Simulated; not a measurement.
A plane-wave DFT run (scalar-relativistic PAW potentials unless the input names others): input and command.

```yaml
crystal:
  lattice:
    - [0.0, 4.3220923041, 4.3220923041]
    - [4.3220923041, 0.0, 4.3220923041]
    - [4.3220923041, 4.3220923041, 0.0]
  atoms:
    - { symbol: Sr, position: [0.5, 0.5, 0.5] }
    - { symbol: Sr, position: [0.25, 0.25, 0.25] }
    - { symbol: Sr, position: [0.75, 0.75, 0.75] }
    - { symbol: Zn, position: [0.0, 0.0, 0.0] }
basis:
  ecutwfc: 420
kpoints:
  mp_grid: { grid: [10, 10, 10] }
hamiltonian:
  xc: pbe
scf:
  occupations: { method: gaussian, width: 0.1 }
  max_iter: 100
output:
  forces: true
  eigenvalues: true
  stress: true
accuracy: 2.5
```

```bash
dft run input.yaml --threads 1 --pin off --max-ram 2560MiB --backend cpu --events-out ev --progress --plain --runs-dir out
```

Task: What is wrong with this input?

Result: The program refuses it, because of a value of the wrong type (accuracy: not typed → 2.5). Without that key it is accepted.

Abridged log:
```
Error: YAML parse error: error: line 24 column 1: unknown variant `2.5`, expected one of low, medium, high
  --> <input>:24:1
   |
22 |   eigenvalues: true
23 |   stress: true
24 | accuracy: 2.5
   | ^ unknown variant `2.5`, expected one of low, medium, high
```